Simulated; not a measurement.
An input:

```yaml
crystal:
  lattice:
    - [-1.543668153, 1.543668153, 1.543668153]
    - [1.543668153, -1.543668153, 1.543668153]
    - [1.543668153, 1.543668153, -1.543668153]
  atoms:
    - { symbol: Pd, position: [0.0, 0.0, 0.0], spin: 0.5 }
hamiltonian:
  xc: pbesol
  pseudopotentials:
    kind: paw
    paw:
      Pd: "pseudopotentials/Pd.paw"
basis:
  ecutwfc: 420
  fft_grid_basis: typed
kpoints:
  mp_grid: { grid: [14, 14, 14], shift: [0, 0, 0] }
magnetization:
  spin_polarized: true
scf:
  occupations: { method: fermi_dirac, width: 0.05 }
relax:
  max_steps: 60
  f_tol: 0.01
  cell: {}
output:
  write_density: true
  write_potential: true
  elf: true
  volumetric_format: npy
```

Output

```
Warning: the record states the generating functional pbe (its physics header spells it `PBE`), which answers neither for hamiltonian.xc's functional nor for the pbesol family's — results may be inconsistent (PPs are generated against a specific XC)
Engine: dft, aarch64-unknown-linux-gnu
Pseudopotentials: kind: paw
Pseudopotential: Pd, paw, valence charge 18, recommended cutoff 420 eV (normal) 
Functional definition: PBEsol
  exchange = pbesol_x
  correlation = pbesol_c
Crystal: 1 atoms, lattice volume = 14.714 Å³
Basis set: ecut = 420 eV, 321 PW (Γ), exchange–correlation on 36×36×36 points (8 copies of the dense FFT grid, shifted against one another)
Bands: 14, of which v1, the nominal top of the filled ones, is band 9 counted from 1 (8 counted from 0)
Symmetry: 48 space group operations
Space group: Im-3m (ITA 229), of the structure as read, at distance tolerance 2.5e-5 Å
Magnetic group: BNS 229.140 (UNI 1642), of the structure as read, at distance tolerance 2.5e-5 Å
k-points: 104 of 2744
Non-local potential: Pd, projectors of the file, l = 0: 2, l = 1: 2, l = 2: 2, l = 3: 1
PAW form: soft (Blöchl's): semilocal exchange-correlation on the pseudo side does not see the compensation charge
PAW frozen core: Pd, regenerated for the run's functional, and the local potential with it (the file was generated under x = pbe(κ = 0.804, μ = 0.2195149727645171), c = pbe(β = 0.06672455060314922))
PAW one-centre angular grid: Pd, 590 points (default); XC on 64 Gauss nodes
Initial density: superposition of atomic densities (chi_scale 0.1, normalization cell)
Starting moments: Σ|m| = 0.5 μB on 1 of 1 site
Initial wavefunctions: pseudopotential atomic-orbital guess
Functional: x = pbesol(κ = 0.804, μ = 0.12345679012345678), c = pbesol(β = 0.046)
SCF iter   1: F=—  HF=-6907.664713 eV  |F-HF|=—  |Δ(HF+E_count)|=         —  Δρ=1.01e-1 (↑1.01e-1 ↓6.80e-2)  dr2=3.97e0  dr2_m=6.36e-2  M=0.203 μB ∫|m|=0.208 μB  β_m=0.30  ethr=3.10e-3  ⟨swp⟩=5.2  Hψ=15184  notcnv=0
SCF iter   2: F=—  HF=-6906.636504 eV  |F-HF|=—  |Δ(HF+E_count)|=    1.03e0  Δρ=3.07e-2 (↑3.07e-2 ↓2.59e-2)  dr2=1.87e-1  dr2_m=3.35e-2  M=0.194 μB ∫|m|=0.198 μB  β_m=0.30  ethr=3.10e-3  ⟨swp⟩=2.8  Hψ=7057  notcnv=0  defer=113
SCF iter   3: F=—  HF=-6906.596545 eV  |F-HF|=—  |Δ(HF+E_count)|=   4.00e-2  Δρ=2.06e-2 (↑1.64e-2 ↓2.06e-2)  dr2=3.58e-2  dr2_m=2.18e-2  M=0.171 μB ∫|m|=0.174 μB  β_m=0.30  ethr=1.04e-3  ⟨swp⟩=2.0  Hψ=4314  notcnv=0  defer=117
SCF iter   4: F=—  HF=-6906.584065 eV  |F-HF|=—  |Δ(HF+E_count)|=   1.25e-2  Δρ=1.09e-2 (↑1.09e-2 ↓1.03e-2)  dr2=8.39e-5  dr2_m=1.52e-2  M=0.147 μB ∫|m|=0.150 μB  β_m=0.30  ethr=1.99e-4  ⟨swp⟩=3.0  Hψ=5527  notcnv=0  defer=117
SCF iter   5: F=—  HF=-6906.586013 eV  |F-HF|=—  |Δ(HF+E_count)|=   1.95e-3  Δρ=8.90e-3 (↑8.79e-3 ↓8.90e-3)  dr2=1.35e-5  dr2_m=1.05e-2  M=0.128 μB ∫|m|=0.131 μB  β_m=0.30  ethr=4.66e-7  ⟨swp⟩=1.6  Hψ=3610  notcnv=0  defer=117
SCF iter   6: F=—  HF=-6906.587398 eV  |F-HF|=—  |Δ(HF+E_count)|=   1.38e-3  Δρ=7.45e-3 (↑7.45e-3 ↓7.38e-3)  dr2=1.70e-6  dr2_m=7.42e-3  M=0.111 μB ∫|m|=0.114 μB  β_m=0.30  ethr=7.47e-8  ⟨swp⟩=2.1  Hψ=3938  notcnv=0  defer=117
SCF iter   7: F=—  HF=-6906.588373 eV  |F-HF|=—  |Δ(HF+E_count)|=   9.75e-4  Δρ=6.30e-3 (↑6.25e-3 ↓6.30e-3)  dr2=8.77e-7  dr2_m=5.31e-3  M=0.097 μB ∫|m|=0.100 μB  β_m=0.30  ethr=9.42e-9  ⟨swp⟩=2.2  Hψ=4669  notcnv=0  defer=117
...
the starting moments were not kept: the SCF closed with an absolute magnetisation of 9.5e-7 μB, where they sum to 0.5 μB in size (1 site). That is at most 0.1 of that sum. Measured as dr2_m measures the in/out step, that magnetisation stands 7.0e-13 eV from none, at or under the dr2_threshold of 1.0e-11 eV: it is no larger than a step whose dr2_m would equal this threshold.
SCF 4 converged in 5 iterations: F = -6906.591236 eV  dr2 = 3.74e-12
relax step   4: F+E_penalty+E_count = -6906.59123626 eV  Δ(F+E_penalty+E_count) = +1.179e-5 eV  max|allowed force component| = 0.000e0 eV/Å  Δτ_max = 0.0000 Å  P = -0.000 GPa  Ω = 14.678 Å³  stress off target by 3.20e-4 GPa  SCF on the basis re-selected at this cell (its energy is not comparable with the rows above)  (5 SCF iters)
basis re-selected at this cell: Δ(F+E_penalty+E_count) = +1.179e-5 eV, ΔP = +0.001 GPa vs the last step (what re-selecting the basis moved, of the pressure what is left beyond the Pulay correction that the steps carried, after the strain that the cell walked since its last selection, with what the two solves' SCF thresholds leave and, on support functions, any second-order correction that the steps lacked; it is no measure of the basis error at this ecutwfc). This SCF's stress stands 3.20e-4 GPa from its target on what of the cell is left free (relax.cell.stress_tol is 5.00e-2 GPa) and its largest allowed force component is 0.00e0 eV/Å (relax.f_tol is 1.00e-2 eV/Å): within both
SCF converged after 5 iterations
Magnetization: -0.0000 μB (9.0000 up, 9.0000 down)
Absolute magnetization: 0.0000 μB (∫|ρ↑−ρ↓|, with the PAW one-centre terms)
Spin contamination: 0.0000 ħ² per cell (⟨S²⟩ above its minimum at these occupations)
Per-site moments (μB) at R_I (Å): [(-9.008971628707435e-7, 1.1020237158643953)]
Free energy (F): -6906.591236 eV
Harris-Foulkes:  -6906.591236 eV  (|F-HF|=3.64e-12)
Internal energy: -6906.579059 eV  (E = F + TS)
E sigma→0 (E₀):  -6906.585148 eV
Entropy (-TS):   -0.012177 eV (-12.177 meV/atom)
Fermi energy:    19.754404 eV
--- Per-component energies (eV) ---
  E_band       = -136.519988
  E_kinetic    = 513.818560
  E_local      = -1742.222068  (includes V_loc(G=0)·N_el)
  E_nonlocal   = 219.402696
  E_hartree    = 706.740006
  E_xc         = -167.734398
  E_vxc        = -211.242665  (∫ρ·V_xc dr)
  E_paw        = -3684.937614  (= ΣΔE_a)
  E_vpaw       = -329.756610  (= ΣTr[D̂ρ^β])
  E_aug_tail   = 0.000188  (compensation charges beyond the density's cutoff)
  E_ewald      = -2751.948953
  E_core_change = 0.302524  (= ΣΔE_core)
  E_smearing   = -0.012177  (= −TS)
  E_closure    = 0.000000  (closes the sum)
  Σ components = -6906.591236   (vs F -6906.591236, Δ=0.00e0)
--- Forces (eV/Å), atoms counted from 1 ---
  atom   1  Pd     0.00000000    -0.00000000     0.00000000
  max |Σ_I F_I| component: 1.25e-31 eV/Å
--- Stress (GPa, compression-positive) ---
       -0.000320      -0.000000      -0.000000
        0.000000      -0.000320       0.000000
        0.000000      -0.000000      -0.000320
  P = ⅓ Tr σ = -0.0003 GPa (-0.003 kbar)
--- Band table (eV; the first three rows and the last of 208) ---
  k-point 0 ↑: bands = ["-64.2570", "-29.7658", "-29.7658", "-29.7658", "12.5031", "16.7823", "16.7823", "16.7823", "18.8181", "18.8181", "38.8818", "38.8818", "38.8818", "47.6559"]
  k-point 1 ↑: bands = ["-64.2539", "-29.7876", "-29.7733", "-29.7657", "12.7005", "16.7143", "16.7843", "16.9241", "18.7383", "18.8232", "38.8018", "38.9188", "39.1257", "45.9797"]
  k-point 2 ↑: bands = ["-64.2454", "-29.8485", "-29.7942", "-29.7654", "13.2540", "16.5287", "16.7865", "17.3359", "18.5739", "18.8411", "38.1956", "38.7778", "39.8126", "44.5883"]
  k-point 103 ↓: bands = ["-64.1481", "-30.0837", "-30.0837", "-30.0837", "14.4579", "14.4579", "20.0169", "20.0169", "20.0169", "28.9461", "28.9461", "28.9461", "37.3935", "37.4680"]
--- Relaxed structure (3 steps of the walk, 3 accepted, 1 SCFs on fresh bases) ---
  F+E_penalty+E_count = -6906.59123626 eV   max|allowed force component| = 0.000e0 eV/Å   (the final SCF, on the basis selected at the relaxed cell)
  cell:  # Å, volume = 14.6784 Å³
    - [-1.542433185473116, 1.542433185473116, 1.542433185473116]
    - [1.542433185473116, -1.542433185473116, 1.542433185473116]
    - [1.542433185473116, 1.542433185473116, -1.542433185473116]
  atoms:
    - { symbol: Pd, position: [0.0, 0.0, 0.0] }
```

Cost: the PBEsol relaxation behind this took 5.7 s on 2 threads (processor not recorded). The program was a development build.
